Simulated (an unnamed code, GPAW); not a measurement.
## pentane-1,5-diamine between two Pd chains: relaxation, then transmission at several levels

Wanted: T(E) of pentane-1,5-diamine between two Pd chains at a relaxed geometry in two programs, beside the unrelaxed structure.

Program: GPAW 26.7.0 and the unnamed code. Level of theory: unnamed-code plane waves; relaxation of the junction with the lead ends held; PAW set soft_1, in the first sound run; inputs show where later runs differ. Results are calculated unless marked as measured.

**1. Set-up**

The cell holds 37 atoms: 16 Pd, 2 N, 14 H and 5 C. Cell: a = 12.198 Å, b = 10.509 Å, c = 47.544 Å, α = 90.0°, β = 90.0°, γ = 90.0°. Regions: left lead, 8 atoms (8 Pd); channel, 21 atoms (2 N, 14 H and 5 C); right lead, 8 atoms (8 Pd). Vacuum lies along a and b. The structure is stacked along c, and the current runs across the ab planes.

**2. Relaxing the atoms**

Transmission follows bond lengths closely, so the atoms between the held lead ends are relaxed first, from a slightly shaken start that lets symmetry break.

input.yaml

```yaml
crystal:
  lattice:
    - [12.1981639502, 0.0, 0.0]
    - [0.0, 10.509008425, 0.0]
    - [0.0, 0.0, 47.5440789249]
  atoms:
    - { symbol: Pd, position: [0.5, 0.5, 0.0262913917] }
    - { symbol: Pd, position: [0.5, 0.5, 0.078874175] }
    - { symbol: Pd, position: [0.5, 0.5, 0.1314569583] }
    - { symbol: Pd, position: [0.5, 0.5, 0.1840397416] }
    - { symbol: Pd, position: [0.5, 0.5, 0.2366225249] }
    - { symbol: Pd, position: [0.5, 0.5, 0.2892053082] }
    - { symbol: Pd, position: [0.5022132096, 0.498691479, 0.3409589124] }
    - { symbol: Pd, position: [0.5016199922, 0.5027274482, 0.3947019136] }
    - { symbol: "N", position: [0.4572030947, 0.4454189031, 0.4351340943] }
    - { symbol: H, position: [0.4480307805, 0.3511067664, 0.4355297344] }
    - { symbol: H, position: [0.396336435, 0.4963234419, 0.4396206278] }
    - { symbol: H, position: [0.6223015475, 0.4233069028, 0.4494969577] }
    - { symbol: H, position: [0.5704617309, 0.5740154951, 0.4551604911] }
    - { symbol: C, position: [0.5492403809, 0.4744456837, 0.4559693537] }
    - { symbol: H, position: [0.4938731045, 0.330944787, 0.4837727927] }
    - { symbol: C, position: [0.51420132, 0.4304489611, 0.4859750658] }
    - { symbol: H, position: [0.4391303974, 0.4841534775, 0.4909346363] }
    - { symbol: H, position: [0.6759691742, 0.4078015103, 0.5005092385] }
    - { symbol: C, position: [0.605963914, 0.4601144652, 0.5056362143] }
    - { symbol: H, position: [0.6224308972, 0.5610459802, 0.5055614672] }
    - { symbol: H, position: [0.5506926703, 0.3177561168, 0.535151842] }
    - { symbol: C, position: [0.5739157185, 0.418523928, 0.5355727986] }
    - { symbol: H, position: [0.4979539481, 0.4661638256, 0.5419938236] }
    - { symbol: H, position: [0.7291088107, 0.3904321178, 0.553044373] }
    - { symbol: C, position: [0.6558274683, 0.4420226772, 0.557394675] }
    - { symbol: H, position: [0.6751739095, 0.5427150977, 0.5573439948] }
    - { symbol: "N", position: [0.622291141, 0.4089970564, 0.5859667228] }
    - { symbol: H, position: [0.6133053647, 0.3067754416, 0.5856525266] }
    - { symbol: H, position: [0.6852690208, 0.4207788731, 0.59996095] }
    - { symbol: Pd, position: [0.49574732, 0.5042134605, 0.6056207704] }
    - { symbol: Pd, position: [0.4987771767, 0.5007237118, 0.6578414019] }
    - { symbol: Pd, position: [0.5, 0.5, 0.7107946918] }
    - { symbol: Pd, position: [0.5, 0.5, 0.7633774751] }
    - { symbol: Pd, position: [0.5, 0.5, 0.8159602584] }
    - { symbol: Pd, position: [0.5, 0.5, 0.8685430417] }
    - { symbol: Pd, position: [0.5, 0.5, 0.921125825] }
    - { symbol: Pd, position: [0.5, 0.5, 0.9737086083] }
kpoints:
  mp_grid: { grid: [1, 1, 2] }
hamiltonian:
  xc: pbe
  pseudopotentials: { kind: paw, paw: { folder: soft_1 } }
scf:
  occupations: { method: fermi_dirac, width: 0.1 }
relax:
  f_tol: 0.03
  max_steps: 80
  constraints: [{ sites: [0, 1, 2, 3, 4, 5, 31, 32, 33, 34, 35, 36] }]
```

Started as:

```sh
$ dft run input.yaml --threads 4 --pin off --max-ram 8192MiB --backend cpu --events-out ev --progress --plain --runs-dir out
```

Numbers of over 12 decimals in the logs are rounded to 6 here.

What it wrote:

```text
Engine: dft, x86_64-unknown-linux-gnu
Pseudopotentials: kind: paw
Pseudopotential: Pd, paw, valence charge 18, recommended cutoff 420 eV (normal), soft_1/Pd.paw
Pseudopotential: N, paw, valence charge 5, recommended cutoff 420 eV (normal), soft_1/N.paw
Pseudopotential: H, paw, valence charge 1, recommended cutoff 420 eV (normal), soft_1/H.paw
Pseudopotential: C, paw, valence charge 4, recommended cutoff 420 eV (normal), soft_1/C.paw
Functional definition: PBE
  parameter kappa = 0.804
  parameter beta = 0.066725
  exchange = pbe_x(kappa = kappa, mu = beta*pi^2/3)
  correlation = pbe_c(beta = beta)
Crystal: 37 atoms, lattice volume = 6094.704 Å³
Basis set: ecut = 420 eV, 119185 PW (Γ), exchange–correlation on 180×144×640 points (8 copies of the dense FFT grid, shifted against one another)
Bands: 203, of which v1, the nominal top of the filled ones, is band 166 counted from 1 (165 counted from 0)
Symmetry: 1 space group operations
Space group: P1 (ITA 1), of the structure as read, at distance tolerance 1.8e-4 Å
k-points: 2
Non-local potential: Pd, projectors of the file, l = 0: 2, l = 1: 2, l = 2: 2, l = 3: 1
Non-local potential: N, projectors of the file, l = 0: 2, l = 1: 2, l = 2: 1
Non-local potential: H, projectors of the file, l = 0: 2, l = 1: 1
Non-local potential: C, projectors of the file, l = 0: 2, l = 1: 2, l = 2: 1
PAW form: soft (Blöchl's): semilocal exchange-correlation on the pseudo side does not see the compensation charge
PAW one-centre angular grid: Pd, 590 points (default); XC on 64 Gauss nodes
PAW one-centre angular grid: N, 110 points (default); XC on 64 Gauss nodes
PAW one-centre angular grid: H, 110 points (default); XC on 64 Gauss nodes
PAW one-centre angular grid: C, 110 points (default); XC on 64 Gauss nodes
Initial density: superposition of atomic densities (neutral atoms: chi_scale 0, normalization atom)
Initial wavefunctions: pseudopotential atomic-orbital guess
Functional: x = pbe(κ = 0.804, μ = 0.219515), c = pbe(β = 0.066725)
SCF iter   1: F=—  HF=-113801.654168 eV  |F-HF|=—  |Δ(HF+E_count)|=         —  Δρ=3.99e-2  dr2=1.24e2  ethr=3.10e-3  ⟨swp⟩=16.5  Hψ=2642  notcnv=0
preconditioner: auto → LDOS  [metal: Δε(μ)=0.083 eV  Ē_g=4.594 eV  σ=0.100 eV  W_gap=0.20  n_scr=498 (ndim 8)  ℏωp=6.6 eV  f_vac=0.837  D(μ)=34.00/eV (n_scr^D=102)  β→1.0]
SCF iter   2: F=—  HF=-113785.394939 eV  |F-HF|=—  |Δ(HF+E_count)|=    1.63e1  Δρ=3.19e-2  dr2=5.61e1  ethr=3.10e-3  ⟨swp⟩=15.5  Hψ=2420  notcnv=0
SCF iter   3: F=—  HF=-113776.583184 eV  |F-HF|=—  |Δ(HF+E_count)|=    8.81e0  Δρ=9.94e-3  dr2=8.23e0  ethr=3.10e-3  ⟨swp⟩=5.0  Hψ=1125  notcnv=0  defer=26
SCF iter   4: F=—  HF=-113775.452359 eV  |F-HF|=—  |Δ(HF+E_count)|=    1.13e0  Δρ=2.97e-3  dr2=9.07e-1  ethr=2.48e-3  ⟨swp⟩=2.5  Hψ=700  notcnv=0  defer=26
SCF iter   5: F=—  HF=-113775.338853 eV  |F-HF|=—  |Δ(HF+E_count)|=   1.14e-1  Δρ=1.10e-3  dr2=1.53e-1  ethr=2.73e-4  ⟨swp⟩=2.0  Hψ=632  notcnv=0  defer=26
SCF iter   6: F=—  HF=-113775.346435 eV  |F-HF|=—  |Δ(HF+E_count)|=   7.58e-3  Δρ=5.38e-4  dr2=3.29e-2  ethr=4.60e-5  ⟨swp⟩=2.0  Hψ=715  notcnv=0  defer=31
SCF iter   7: F=—  HF=-113775.344589 eV  |F-HF|=—  |Δ(HF+E_count)|=   1.85e-3  Δρ=2.68e-4  dr2=9.07e-3  ethr=9.90e-6  ⟨swp⟩=2.0  Hψ=419  notcnv=0  defer=31
SCF iter   8: F=—  HF=-113775.346647 eV  |F-HF|=—  |Δ(HF+E_count)|=   2.06e-3  Δρ=1.54e-4  dr2=2.99e-3  ethr=2.73e-6  ⟨swp⟩=2.0  Hψ=394  notcnv=0  defer=31
SCF iter   9: F=—  HF=-113775.346791 eV  |F-HF|=—  |Δ(HF+E_count)|=   1.44e-4  Δρ=8.00e-5  dr2=7.34e-4  ethr=9.00e-7  ⟨swp⟩=2.0  Hψ=411  notcnv=0  defer=31
SCF iter  10: F=—  HF=-113775.346835 eV  |F-HF|=—  |Δ(HF+E_count)|=   4.37e-5  Δρ=4.34e-5  dr2=2.18e-4  ethr=2.21e-7  ⟨swp⟩=2.0  Hψ=439  notcnv=0  defer=31
SCF iter  11: F=—  HF=-113775.346895 eV  |F-HF|=—  |Δ(HF+E_count)|=   6.03e-5  Δρ=2.19e-5  dr2=6.37e-5  ethr=6.57e-8  ⟨swp⟩=2.0  Hψ=436  notcnv=0  defer=31
SCF iter  12: F=-113775.346900 eV  HF=-113775.346906 eV  |F-HF|=6.11e-6  |Δ(HF+E_count)|=   1.10e-5  Δρ=1.34e-5  dr2=2.06e-5  ethr=6.78e-9  ⟨swp⟩=5.0  Hψ=1239  notcnv=0
SCF 1 converged in 12 iterations: F = -113775.346900 eV  dr2 = 2.06e-5
  greatest PAW one-centre occupation: 1.000 electrons in one spin orbital (limit 2), on the Pd atom at site 29 (counted from 0), in its partial waves of l = 0
relax step   1: F+E_penalty+E_count = -113775.34689973 eV  Δ(F+E_penalty+E_count) = +0.000e0 eV  max|allowed force component| = 5.298e0 eV/Å  Δτ_max = 0.0000 Å  (12 SCF iters, dr2 threshold 2.25e-5 eV, accepted)
Initial density: handed on by an earlier stage of this run
Initial wavefunctions: those handed on with the density
iter 1 solved again at ethr=5.86e-4 eV; its pass at ethr=3.10e-3 eV (dr2=1.95e0 eV) is discarded
SCF iter   1: F=—  HF=-113776.196373 eV  |F-HF|=—  |Δ(HF+E_count)|=         —  Δρ=5.37e-3  dr2=1.94e0  ethr=5.86e-4  ⟨swp⟩=2.0  Hψ=1626  notcnv=0  defer=31
preconditioner: auto → LDOS  [metal: Δε(μ)=0.029 eV  Ē_g=5.316 eV  σ=0.100 eV  W_gap=0.07  n_scr=498 (ndim 8)  ℏωp=6.7 eV  f_vac=0.834  D(μ)=49.71/eV (n_scr^D=174)  β→1.0]
SCF iter   2: F=—  HF=-113776.151638 eV  |F-HF|=—  |Δ(HF+E_count)|=   4.47e-2  Δρ=1.85e-3  dr2=2.92e-1  ethr=5.84e-4  ⟨swp⟩=3.0  Hψ=829  notcnv=0  defer=31
SCF iter   3: F=—  HF=-113776.095010 eV  |F-HF|=—  |Δ(HF+E_count)|=   5.66e-2  Δρ=9.52e-4  dr2=8.52e-2  ethr=8.79e-5  ⟨swp⟩=3.0  Hψ=901  notcnv=0  defer=33
SCF iter   4: F=—  HF=-113776.076179 eV  |F-HF|=—  |Δ(HF+E_count)|=   1.88e-2  Δρ=2.38e-4  dr2=5.90e-3  ethr=2.57e-5  ⟨swp⟩=3.0  Hψ=433  notcnv=0  defer=33
SCF iter   5: F=—  HF=-113776.076186 eV  |F-HF|=—  |Δ(HF+E_count)|=   7.05e-6  Δρ=1.05e-4  dr2=1.68e-3  ethr=1.78e-6  ⟨swp⟩=2.0  Hψ=606  notcnv=0  defer=33
SCF iter   6: F=—  HF=-113776.076418 eV  |F-HF|=—  |Δ(HF+E_count)|=   2.31e-4  Δρ=6.76e-5  dr2=6.33e-4  ethr=5.05e-7  ⟨swp⟩=2.0  Hψ=407  notcnv=0  defer=33
SCF iter   7: F=—  HF=-113776.076455 eV  |F-HF|=—  |Δ(HF+E_count)|=   3.70e-5  Δρ=3.31e-5  dr2=1.41e-4  ethr=1.91e-7  ⟨swp⟩=2.0  Hψ=412  notcnv=0  defer=33
SCF iter   8: F=-113776.076475 eV  HF=-113776.076479 eV  |F-HF|=4.32e-6  |Δ(HF+E_count)|=   2.44e-5  Δρ=1.77e-5  dr2=3.94e-5  ethr=3.01e-8  ⟨swp⟩=2.5  Hψ=1381  notcnv=0
smearing: bands 165 to 166 share 1.934 electrons (they would hold 2.000 with every lower band full and every higher one empty; bands counted from 0; each is filled to between 0.4526 and 0.5147 of a full level; at each k-point the levels lie within 2.5e-2 eV, against a smearing width of 0.1000 eV). The entropy term TS of this state is 1.5440 eV
SCF 2 converged in 8 iterations: F = -113776.076475 eV  dr2 = 3.94e-5
[...]
relax step  41: F+E_penalty+E_count = -113776.75603979 eV  Δ(F+E_penalty+E_count) = -6.475e-4 eV  max|allowed force component| = 2.509e-3 eV/Å  Δτ_max = 0.0264 Å  (10 SCF iters, accepted)
SCF iter   1: F=—  HF=-113776.776209 eV  |F-HF|=—  |Δ(HF+E_count)|=         —  Δρ=1.73e-3  dr2=1.30e-1  ethr=5.92e-4  ⟨swp⟩=4.0  Hψ=962  notcnv=0  defer=31
preconditioner: auto → LDOS  [metal: Δε(μ)=0.035 eV  Ē_g=5.299 eV  σ=0.100 eV  W_gap=0.09  n_scr=498 (ndim 8)  ℏωp=6.7 eV  f_vac=0.833  D(μ)=52.88/eV (n_scr^D=198)  β→1.0]
SCF iter   2: F=—  HF=-113776.770239 eV  |F-HF|=—  |Δ(HF+E_count)|=   5.97e-3  Δρ=7.22e-4  dr2=5.14e-2  ethr=3.93e-5  ⟨swp⟩=3.0  Hψ=790  notcnv=0  defer=31
SCF iter   3: F=—  HF=-113776.756201 eV  |F-HF|=—  |Δ(HF+E_count)|=   1.40e-2  Δρ=1.86e-4  dr2=2.51e-3  ethr=1.55e-5  ⟨swp⟩=3.0  Hψ=665  notcnv=0  defer=31
SCF iter   4: F=—  HF=-113776.755741 eV  |F-HF|=—  |Δ(HF+E_count)|=   4.59e-4  Δρ=5.13e-5  dr2=2.57e-4  ethr=7.55e-7  ⟨swp⟩=2.0  Hψ=659  notcnv=0  defer=31
SCF iter   5: F=—  HF=-113776.755783 eV  |F-HF|=—  |Δ(HF+E_count)|=   4.18e-5  Δρ=3.24e-5  dr2=1.13e-4  ethr=7.76e-8  ⟨swp⟩=2.0  Hψ=547  notcnv=0  defer=31
SCF iter   6: F=—  HF=-113776.755776 eV  |F-HF|=—  |Δ(HF+E_count)|=   7.13e-6  Δρ=1.96e-5  dr2=5.05e-5  ethr=3.39e-8  ⟨swp⟩=2.0  Hψ=411  notcnv=0  defer=31
SCF iter   7: F=—  HF=-113776.756777 eV  |F-HF|=—  |Δ(HF+E_count)|=   1.00e-3  Δρ=1.30e-5  dr2=2.14e-5  ethr=1.52e-8  ⟨swp⟩=2.0  Hψ=408  notcnv=0  defer=31
SCF iter   8: F=—  HF=-113776.756778 eV  |F-HF|=—  |Δ(HF+E_count)|=   1.64e-6  Δρ=5.27e-6  dr2=2.93e-6  ethr=6.46e-9  ⟨swp⟩=2.0  Hψ=413  notcnv=0  defer=31
SCF iter   9: F=—  HF=-113776.756779 eV  |F-HF|=—  |Δ(HF+E_count)|=   4.09e-7  Δρ=2.80e-6  dr2=9.82e-7  ethr=8.82e-10  ⟨swp⟩=2.0  Hψ=425  notcnv=0  defer=31
SCF iter  10: F=—  HF=-113776.756779 eV  |F-HF|=—  |Δ(HF+E_count)|=   3.54e-7  Δρ=1.50e-6  dr2=2.77e-7  ethr=2.96e-10  ⟨swp⟩=2.0  Hψ=557  notcnv=0  defer=31
SCF iter  11: F=-113776.756779 eV  HF=-113776.756779 eV  |F-HF|=2.22e-8  |Δ(HF+E_count)|=   9.45e-8  Δρ=6.93e-7  dr2=5.64e-8  ethr=3.01e-11  ⟨swp⟩=4.5  Hψ=1255  notcnv=0
SCF 42 converged in 11 iterations: F = -113776.756779 eV  dr2 = 5.64e-8
relax step  42: F+E_penalty+E_count = -113776.75677907 eV  Δ(F+E_penalty+E_count) = -7.393e-4 eV  max|allowed force component| = 8.137e-3 eV/Å  Δτ_max = 0.0759 Å  (11 SCF iters, accepted)
SCF converged after 11 iterations
Free energy (F): -113776.756779 eV
Harris-Foulkes:  -113776.756779 eV  (|F-HF|=2.22e-8)
Internal energy: -113775.063026 eV  (E = F + TS)
E sigma→0 (E₀):  -113775.909903 eV
Entropy (-TS):   -1.693753 eV (-45.777 meV/atom)
Fermi energy:    -3.624728 eV
--- Per-component energies (eV) ---
  E_band       = -9163.268870
  E_kinetic    = 8101.659470
  E_local      = -125351.945995  (includes V_loc(G=0)·N_el)
  E_nonlocal   = 6165.020932
  E_hartree    = 56122.595545
  E_xc         = -2647.422851
  E_vxc        = -3334.579991  (∫ρ·V_xc dr)
  E_paw        = -61781.164976  (= ΣΔE_a)
  E_vpaw       = -6988.605549  (= ΣTr[D̂ρ^β])
  E_aug_tail   = -0.009519  (compensation charges beyond the density's cutoff)
  E_ewald      = 5616.204367
  E_smearing   = -1.693753  (= −TS)
  E_closure    = 0.000000  (closes the sum)
  Σ components = -113776.756779   (vs F -113776.756779, Δ=0.00e0)
--- Forces (eV/Å), atoms counted from 1 ---
  atom   1  Pd    -0.00025173     0.00268586    -0.00857382
  atom   2  Pd    -0.00009416     0.00061919     0.00152156
  atom   3  Pd     0.00045697    -0.00516358     0.01862780
  atom   4  Pd     0.00247760    -0.02890075    -0.01799500
  atom   5  Pd     0.00564528    -0.06344950     0.03400871
  atom   6  Pd    -0.00316761     0.09762347    -0.10775873
  atom   7  Pd    -0.00041734     0.00038949    -0.00082778
  atom   8  Pd    -0.00006603    -0.00049055    -0.00057148
  atom   9  N     -0.00089214    -0.00061316     0.00412842
  atom  10  H      0.00204550    -0.00183339    -0.00064705
  atom  11  H     -0.00235900    -0.00189208    -0.00052152
  atom  12  H     -0.00167685     0.00099423    -0.00012259
  atom  13  H     -0.00026045    -0.00062588     0.00003714
  atom  14  C      0.00208785     0.00656517     0.00083389
  atom  15  H      0.00007344    -0.00151332    -0.00052974
  atom  16  C     -0.00289538    -0.00791586     0.00130712
  atom  17  H     -0.00024953    -0.00209296     0.00002284
  atom  18  H     -0.00083446     0.00102375    -0.00008827
  atom  19  C      0.00139910     0.00694133     0.00015891
  atom  20  H     -0.00032873    -0.00025019     0.00044108
  atom  21  H     -0.00133993     0.00090565    -0.00046774
  atom  22  C     -0.00215755    -0.00813656    -0.00179965
  atom  23  H      0.00194248    -0.00081349     0.00036587
  atom  24  H     -0.00468984    -0.00116073    -0.00028518
  atom  25  C      0.00122096     0.00635554    -0.00047839
  atom  26  H      0.00186441    -0.00318991     0.00008963
  atom  27  N     -0.00221020    -0.00766993    -0.00478732
  atom  28  H      0.00654212     0.00165627    -0.00019310
  atom  29  H     -0.00492952     0.00707119    -0.00002784
  atom  30  Pd     0.00065389    -0.00116438     0.00007421
  atom  31  Pd    -0.00221372     0.00280578     0.00107655
  atom  32  Pd    -0.00941761     0.09600703     0.10568646
  atom  33  Pd     0.00923073    -0.06401658    -0.02703388
  atom  34  Pd     0.00425024    -0.02916717     0.01615268
  atom  35  Pd     0.00086156    -0.00502880    -0.01859195
  atom  36  Pd    -0.00005705     0.00075389    -0.00179549
  atom  37  Pd    -0.00025303     0.00273933     0.00856162
  max |Σ_I F_I| component: 4.84e-5 eV/Å
--- Relaxed structure (42 steps of the walk, 42 accepted, 0 SCFs on fresh bases) ---
  F+E_penalty+E_count = -113776.75677907 eV   max|allowed force component| = 8.137e-3 eV/Å
  atoms:
    - { symbol: Pd, position: [0.500000, 0.5, 0.0262913917] }
    - { symbol: Pd, position: [0.500000, 0.5, 0.078874175] }
    - { symbol: Pd, position: [0.500000, 0.5, 0.1314569583] }
    - { symbol: Pd, position: [0.500000, 0.5, 0.184040] }
    - { symbol: Pd, position: [0.500000, 0.5, 0.2366225249] }
    - { symbol: Pd, position: [0.500000, 0.5, 0.2892053082] }
    - { symbol: Pd, position: [0.509882, 0.342686, 0.327478] }
    - { symbol: Pd, position: [0.508851, 0.425713, 0.376845] }
    - { symbol: N, position: [0.498831, 0.355232, 0.419997] }
    - { symbol: H, position: [0.553773, 0.281587, 0.419840] }
    - { symbol: H, position: [0.422733, 0.314150, 0.420456] }
    - { symbol: H, position: [0.597334, 0.474603, 0.444775] }
    - { symbol: H, position: [0.456303, 0.511981, 0.445108] }
    - { symbol: C, position: [0.514942, 0.432727, 0.445926] }
    - { symbol: H, position: [0.559316, 0.276629, 0.473342] }
    - { symbol: C, position: [0.500822, 0.356700, 0.473361] }
    - { symbol: H, position: [0.418245, 0.313867, 0.473570] }
    - { symbol: H, position: [0.599419, 0.477458, 0.500437] }
    - { symbol: C, position: [0.516762, 0.435049, 0.500435] }
    - { symbol: H, position: [0.458636, 0.515380, 0.500513] }
    - { symbol: H, position: [0.559556, 0.275775, 0.527266] }
    - { symbol: C, position: [0.501114, 0.355906, 0.527409] }
    - { symbol: H, position: [0.418502, 0.313145, 0.527206] }
    - { symbol: H, position: [0.598071, 0.472888, 0.556092] }
    - { symbol: C, position: [0.515639, 0.431091, 0.554944] }
    - { symbol: H, position: [0.457046, 0.510367, 0.555930] }
    - { symbol: N, position: [0.499814, 0.352797, 0.580767] }
    - { symbol: H, position: [0.423669, 0.311776, 0.580306] }
    - { symbol: H, position: [0.554716, 0.279074, 0.580764] }
    - { symbol: Pd, position: [0.510499, 0.421488, 0.624084] }
    - { symbol: Pd, position: [0.518411, 0.339282, 0.673450] }
    - { symbol: Pd, position: [0.500000, 0.5, 0.710795] }
    - { symbol: Pd, position: [0.500000, 0.5, 0.763377] }
    - { symbol: Pd, position: [0.500000, 0.5, 0.815960] }
    - { symbol: Pd, position: [0.500000, 0.5, 0.8685430417] }
    - { symbol: Pd, position: [0.500000, 0.5, 0.921125825] }
    - { symbol: Pd, position: [0.500000, 0.5, 0.9737086083] }
```

Elapsed: 22 min, on 4 threads of Intel Xeon Platinum 8375C at 2.90GHz (Ice Lake), shared host; peak memory 6.9 GiB; 84 min of CPU time.

The steps of the relaxation (22 of 42):

| step | energy less that of the first step (eV) | largest force component (eV/Å) |
| --- | --- | --- |
| 1 | 0.0000 | 5.2977 |
| 3 | -0.9024 | 0.3295 |
| 5 | -0.9997 | 0.0834 |
| 7 | -1.0739 | 0.0637 |
| 9 | -1.1353 | 0.1546 |
| 11 | -1.1608 | 0.2170 |
| 13 | -1.1723 | 0.0761 |
| 15 | -1.1801 | 0.1407 |
| 17 | -1.1922 | 0.2334 |
| 19 | -1.2209 | 0.7002 |
| 21 | -1.3083 | 0.6568 |
| 22 | -1.3422 | 0.2269 |
| 24 | -1.3635 | 0.0225 |
| 26 | -1.3809 | 0.1846 |
| 28 | -1.3919 | 0.1471 |
| 30 | -1.3964 | 0.1453 |
| 32 | -1.4000 | 0.1039 |
| 34 | -1.4021 | 0.1248 |
| 36 | -1.4056 | 0.0048 |
| 38 | -1.4068 | 0.0433 |
| 40 | -1.4085 | 0.0523 |
| 42 | -1.4099 | 0.0081 |

The atoms that moved most (Å):

| atom | dx | dy | dz | length |
| --- | --- | --- | --- | --- |
| H26 | -2.661 | -0.340 | -0.067 | 2.683 |
| H29 | -1.593 | -1.489 | -0.913 | 2.364 |
| H28 | -2.313 | 0.053 | -0.254 | 2.328 |
| H11 | 0.322 | -1.914 | -0.911 | 2.145 |
| H20 | -1.998 | -0.480 | -0.240 | 2.069 |
| H23 | -0.969 | -1.608 | -0.703 | 2.005 |
| H17 | -0.255 | -1.790 | -0.826 | 1.987 |
| Pd31 | 0.240 | -1.697 | 0.742 | 1.867 |

Numbers from this step:

- free energy: -113776.7568 eV
- smearing term TS: 1.694 eV
- symmetry operations: 1

The relaxation lowered the energy of the cell by 1.41 eV.

[end of part 1 of 4]

[Logs are printed without paths, hosts, clocks, repeated set-up lines and the standing remarks that a program may print on its own settings, such as how far it seeks lower states.]

[Hosts, paths, dates, database ids (printed as entryN), source tags and the programs' standing remarks are cut or masked in the printed files.]
